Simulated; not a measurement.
Input

```yaml
crystal:
  lattice:
    - [2.7391880258, 0.0, 0.0]
    - [-1.3695940129, 2.3722064161, 0.0]
    - [0.0, 0.0, 4.4118668232]
  atoms:
    - { symbol: Re, position: [0.3333333333, 0.6666666667, 0.25] }
    - { symbol: Re, position: [0.6666666667, 0.3333333333, 0.75] }
hamiltonian:
  xc: lda
  pseudopotentials:
    kind: paw
    paw:
      Re: "pseudopotentials/Re.paw"
basis:
  ecutwfc: 420
  fft_grid_basis: typed
kpoints:
  mp_grid: { grid: [13, 13, 7], shift: [0, 0, 0] }
magnetization:
  spin_polarized: false
scf:
  occupations: { method: fermi_dirac, width: 1.0 }
  lower_state_search: "off"
output:
  stress: true
  write_density: true
  write_potential: true
  elf: true
  volumetric_format: npy
```

and its output:

```
Warning: the record states the generating functional pbe (its physics header spells it `PBE`), which answers neither for hamiltonian.xc's functional nor for the lda family's — results may be inconsistent (PPs are generated against a specific XC)
band count auto-derived: 24 (N_el = 30.0; filled up to band 15; 19 by the electrons, moments and atoms)
Engine: dft, x86_64-unknown-linux-gnu
Pseudopotentials: kind: paw
Pseudopotential: Re, paw, valence charge 15, recommended cutoff 420 eV (normal) 
Functional definition: SPW92
  exchange = slater_x
  correlation = pw_c
Crystal: 2 atoms, lattice volume = 28.668 Å³
Basis set: ecut = 420 eV, 573 PW (Γ)
Bands: 24, of which v1, the nominal top of the filled ones, is band 15 counted from 1 (14 counted from 0)
Symmetry: 24 space group operations
Space group: P63/mmc (ITA 194), of the structure as read, at distance tolerance 3.1e-5 Å
k-points: 84 of 1183
Non-local potential: Re, projectors of the file, l = 0: 3, l = 1: 2, l = 2: 2, l = 3: 1
PAW form: soft (Blöchl's): semilocal exchange-correlation on the pseudo side does not see the compensation charge
PAW frozen core: Re, regenerated for the run's functional, and the local potential with it (the file was generated under x = pbe(κ = 0.804, μ = 0.2195149727645171), c = pbe(β = 0.06672455060314922))
PAW one-centre angular grid: Re, 590 points (default); XC on 64 Gauss nodes
Initial density: superposition of atomic densities (neutral atoms: chi_scale 0, normalization atom), corrected by the library's trained network
Initial wavefunctions: pseudopotential atomic-orbital guess
Functional: x = slater, c = lda
SCF iter   1: F=—  HF=-21218.119733 eV  |F-HF|=—  |Δ(HF+E_count)|=         —  Δρ=1.60e-2  dr2=6.11e-2  ethr=1.77e-3  ⟨swp⟩=4.9  Hψ=8571  notcnv=0
SCF iter   2: F=—  HF=-21218.105886 eV  |F-HF|=—  |Δ(HF+E_count)|=   1.38e-2  Δρ=9.66e-3  dr2=2.22e-2  ethr=2.04e-4  ⟨swp⟩=1.0  Hψ=2688  notcnv=0
SCF iter   3: F=—  HF=-21218.097848 eV  |F-HF|=—  |Δ(HF+E_count)|=   8.04e-3  Δρ=5.49e-4  dr2=4.69e-5  ethr=7.42e-5  ⟨swp⟩=2.2  Hψ=2860  notcnv=0
SCF iter   4: F=—  HF=-21218.097822 eV  |F-HF|=—  |Δ(HF+E_count)|=   2.64e-5  Δρ=1.09e-4  dr2=1.84e-6  ethr=1.56e-7  ⟨swp⟩=2.0  Hψ=3360  notcnv=0
iter 5 did not close the SCF: its close was put off for the readings that it lacked (scf_convergence_deferred on its scf_iter line)
SCF iter   5: F=-21218.097821 eV  HF=-21218.097821 eV  |F-HF|=7.15e-9  |Δ(HF+E_count)|=   7.50e-7  Δρ=2.21e-5  dr2=4.78e-8  ethr=6.14e-9  ⟨swp⟩=2.6  Hψ=3577  notcnv=0
SCF iter   6: F=-21218.097821 eV  HF=-21218.097821 eV  |F-HF|=8.99e-10  |Δ(HF+E_count)|=  2.69e-10  Δρ=3.89e-6  dr2=2.53e-9  ethr=1.59e-10  ⟨swp⟩=5.0  Hψ=10965  notcnv=0
SCF 1 converged in 6 iterations: F = -21218.097821 eV  dr2 = 2.53e-9
SCF converged after 6 iterations
Free energy (F): -21218.097821 eV
Harris-Foulkes:  -21218.097821 eV  (|F-HF|=8.99e-10)
Internal energy: -21212.500400 eV  (E = F + TS)
E sigma→0 (E₀):  -21215.299110 eV
Entropy (-TS):   -5.597421 eV (-2798.711 meV/atom)
Fermi energy:    24.805979 eV
--- Per-component energies (eV) ---
  E_band       = -125.993152
  E_kinetic    = 1091.780977
  E_local      = -1491.539606  (includes V_loc(G=0)·N_el)
  E_nonlocal   = 109.969746
  E_hartree    = 536.774727
  E_xc         = -803.409725
  E_vxc        = -611.488615  (∫ρ·V_xc dr)
  E_paw        = -16804.707697  (= ΣΔE_a)
  E_vpaw       = -298.267118  (= ΣTr[D̂ρ^β])
  E_aug_tail   = -0.000162  (compensation charges beyond the density's cutoff)
  E_ewald      = -3852.006812
  E_core_change = 0.638152  (= ΣΔE_core)
  E_smearing   = -5.597421  (= −TS)
  E_closure    = 0.000000  (closes the sum)
  Σ components = -21218.097821   (vs F -21218.097821, Δ=0.00e0)
--- Stress (GPa, compression-positive) ---
       19.809354      -0.000000       0.000000
        0.000000      19.809354       0.000000
        0.000000       0.000000      19.095038
  P = ⅓ Tr σ = 19.5712 GPa (195.712 kbar)
--- Band table (eV; the first three rows and the last of 84) ---
  k-point 0: bands = ["-55.1968", "-55.0551", "-17.8036", "-16.6406", "-16.6406", "-16.4450", "-16.4450", "-16.4098", "14.3666", "17.5942", "22.7652", "22.7652", "22.8135", "23.6526", "23.6526", "24.6024", "24.6024", "25.1783", "27.9392", "27.9392", "34.7200", "37.8711", "39.9421", "41.6415"]
  k-point 1: bands = ["-55.1899", "-55.0622", "-17.7392", "-16.6310", "-16.6310", "-16.4840", "-16.4547", "-16.4547", "14.6210", "17.6133", "22.6483", "22.6483", "22.6629", "23.4927", "23.4927", "24.4887", "24.9555", "24.9555", "27.9705", "27.9705", "35.7220", "37.3877", "40.8152", "41.0587"]
  k-point 2: bands = ["-55.1704", "-55.0820", "-17.5565", "-16.6889", "-16.6041", "-16.6041", "-16.4821", "-16.4821", "15.3305", "17.5706", "22.3023", "22.5095", "22.5095", "23.1298", "23.1298", "23.1454", "25.7593", "25.7593", "27.8955", "27.8955", "37.0495", "38.0753", "39.3672", "42.9512"]
  k-point 83: bands = ["-55.0342", "-55.0311", "-17.5352", "-17.5269", "-17.2525", "-17.1643", "-16.6862", "-16.6633", "19.5599", "19.5879", "20.5725", "20.7931", "22.1442", "22.3322", "24.2667", "24.8217", "27.8745", "28.1650", "33.1504", "33.7921", "35.2022", "35.9772", "37.4428", "38.3569"]
```

Command:

```sh
dft run input.yaml --threads 2 --pin off --max-ram 5120MiB --backend cpu --events-out ev --progress --plain --runs-dir out
```

On 2 threads of Intel(R) Xeon(R) 6975P-C (Granite Rapids) (shared host) this took about 0.99 s of wall time and 1.6 s of CPU time, with 0.39 GiB at the peak.
